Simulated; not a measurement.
Relaxing Mg₃F

Computed with an electronic-structure code, DFT PBE, scalar-relativistic, plane waves, PAW. Cutoff 420 eV, Γ-centred k mesh, Gaussian smearing, no spin polarisation in the final step.

This is the end of a relaxation of cell and atoms.

```xyz
8
Lattice="2.9060 1.6778 5.1279 -2.9060 1.6778 5.1279 0.0000 -3.3556 5.1279" Properties=species:S:1:pos:R:3 pbc="T T T"
Mg   -1.0557   -1.6778    6.4099
Mg    1.9809   -0.0754    6.4099
Mg   -0.9252    1.7532    6.4099
Mg    1.0557    1.6778    8.9738
Mg   -1.9809    0.0754    8.9738
Mg    0.9252   -1.7532    8.9738
F     0.0000    0.0000    7.6918
F     0.0000    0.0000    0.0000
```

Energies over the elements count from the elements' standard structures at the same level (F₂ as a molecule), with no empirical corrections.

(1) What space group does it have?

(2) What is its formation energy per atom?

(3) Is it a metal?

## Answers

(1) R-3c (No. 167). Conventional cell: a = 5.812 Å, c = 15.384 Å. Around Mg lie 2 F at 2.36 Å; F has 6 Mg at 2.36 Å.

(2) -0.93 eV/atom.

(3) Yes, bands cross the Fermi level on the 12×12×12 mesh.

The final run used a 12×12×12 mesh on its 8-atom cell and 0.10 eV smearing. For metals, differences of a few meV/atom aren't resolved. The cell came from a trial start, so Mg₃F may not exist in this structure.

Cost: 3 runs of about 5 core-minutes in all, on Arm Neoverse V2 (shared hosts).